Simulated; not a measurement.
**Is this Te₂Pd₃ structure a true minimum?**

It was reached by relaxing an invented guess, and it needn't be the stable form of this composition.

The calculation used DFT PBE, scalar-relativistic, plane waves, PAW. Cutoff 420 eV; k points 10×10×6 on the computed 5-atom cell (Γ-centred); Gaussian smearing, width 0.10 eV; no spin polarisation.

The cell below (5 atoms, space group P-4m2 (No. 115)) is relaxed within its symmetry.

```yaml
crystal:
  lattice:
    - [3.98348, 0.00000, 0.00000]
    - [0.00000, 3.98348, 0.00000]
    - [0.00000, 0.00000, 6.62691]
  atoms:
    - { symbol: Te, position: [0.50000, 0.00000, 0.28108] }
    - { symbol: Te, position: [0.00000, 0.50000, 0.71892] }
    - { symbol: Pd, position: [0.00000, 0.00000, 0.00000] }
    - { symbol: Pd, position: [0.50000, 0.00000, 0.69834] }
    - { symbol: Pd, position: [0.00000, 0.50000, 0.30166] }
```

For the test a repeat of it with 10 atoms (edges 3.98, 6.63, 7.97 Å) was strained at random (σ = 1.5 % a component), the atoms were moved at random (σ = 0.05 Å), and all was relaxed again on a coarse 6×4×4 mesh (in the run’s order of axes) with 0.20 eV smearing, with no symmetry imposed.

Spin–orbit coupling, which can matter for Te, is left out.

Question: Does it come back?

Answer: It returns, within 1 meV/atom of the unmoved cell on that mesh and with the same symmetry when read at 0.1 Å (P1 at 0.01 Å, so small strains and shifts remain). So it is stable against the distortions that fit this cell and that this random move excites. Modes that don't fit the cell aren't tested.

Wall time of the runs, where recorded: PBE single point (10 atoms), 38 s; PBE cell relaxation (2 runs, 5 to 10 atoms), 62 s to 5.8 min each. They ran on one thread of Intel Xeon Platinum 8488C (Sapphire Rapids). Launch command: `dft run input.yaml --threads 1 --pin off --max-ram 3072MiB --backend cpu --events-out ev --progress --plain --runs-dir out`. The times give a sense of scale, and aren't a controlled comparison. The hosts were shared, so the times are rough. The program was a development build.
